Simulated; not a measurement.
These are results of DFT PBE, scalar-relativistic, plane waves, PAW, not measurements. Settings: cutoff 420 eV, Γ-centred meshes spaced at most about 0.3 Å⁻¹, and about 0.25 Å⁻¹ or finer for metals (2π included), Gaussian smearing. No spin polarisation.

All energies are static (0 K, no zero-point motion).

Question: Order these relaxed structures of CaY3Os by energy, lowest first, with the energy over the lowest of them.
A.

```
Ca Y Os
1.0
    -2.37135    2.37135    6.97682
     2.37135   -2.37135    6.97682
     2.37135    2.37135   -6.97682
Ca Y Os
1 3 1
Direct
  0.97052 0.97052 0.00000
  0.77976 0.27976 0.50000
  0.27976 0.77976 0.50000
  0.57773 0.57773 0.00000
  0.39240 0.39240 0.00000
```

B.

```
Ca Y Os
1.0
     7.70839    0.00000    0.00000
    -3.85419    6.67566    0.00000
     0.00000    0.00000    6.16113
Ca Y Os
2 6 2
Direct
  0.66667 0.33333 0.25000
  0.33333 0.66667 0.75000
  0.17013 0.82987 0.25000
  0.82987 0.65974 0.75000
  0.17013 0.34026 0.25000
  0.82987 0.17013 0.75000
  0.34026 0.17013 0.75000
  0.65974 0.82987 0.25000
  0.00000 0.00000 0.50000
  0.00000 0.00000 0.00000
```

C.

```
Ca Y Os
1.0
     5.47303    0.00000    0.00000
     0.00000    5.47303    0.00000
     0.00000    0.00000    5.47303
Ca Y Os
1 3 1
Direct
  0.50000 0.50000 0.50000
  0.50000 0.00000 0.00000
  0.00000 0.00000 0.50000
  0.00000 0.50000 0.00000
  0.00000 0.00000 0.00000
```

Answer: B (0 meV/atom), C (33 meV/atom), A (254 meV/atom). Forms: B P6_3/mmc; C antiperovskite type, Pm-3m; A I4mm. Counting all near atoms (those within 1.25 times the shortest distance at each site; a plus sign parts nearer from farther groups; a slash parts the counts of unlike sites): B has Ca 12+6, Y 2, Os 6+2; C has Ca 12+8, Y 2, Os 6; A has Ca 12, Y 1/2+4, Os 1+4. All come from invented guesses.

Spin–orbit coupling, which can matter for Os, is left out. Cells relaxed within their symmetry can be saddle points. Some candidate types were left out of the draw beforehand, so a known form may be missing.
